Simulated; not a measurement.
Two states of TiO

```
CELL_PARAMETERS angstrom
2.29070 2.29070 0.00000
-2.29070 2.29070 0.00000
0.00000 0.00000 4.58139
ATOMIC_POSITIONS crystal
Ti 0.00000 0.00000 0.00000
Ti 0.50000 0.50000 0.50000
O 0.00000 0.00000 0.50000
O 0.50000 0.50000 0.00000
```

Method: PBE; PAW, plane waves to 420 eV, 7×7×5 Γ-centred mesh, gaussian occupations (width 0.0135 eV), atoms fixed.

State A: Ti1 down, Ti2 up (collinear spin). State B: no moments (collinear spin).

Problem. Compare the two self-consistent states.

Solution. State A is lower by 3.5 meV an atom at zero smearing. So small a gap isn't resolved on this mesh where a state is a metal.

| state | free energy (meV/atom) | largest moment in a small sphere (μB) | net moment (μB/cell) | gap on mesh (eV) | pressure (GPa) | largest force (eV/Å) |
| --- | --- | --- | --- | --- | --- | --- |
| A | 0.0 | 0.51 | 0.00 | metal | -27.5 | 0.00 |
| B | 3.5 | 0.02 | 0.07 | metal | -28.6 | 0.00 |

Origin: a known structure type with other elements, at an estimated volume, so it need not be a known compound. Caveats: atoms or cell far from equilibrium; correlation that this level lacks may open a gap in such a compound.

Cost: of two timed runs behind this (inputs of 4 atoms), the shorter took 51 s of wall time and the longer 3 min, on one thread (processor not recorded). The program was a development build.
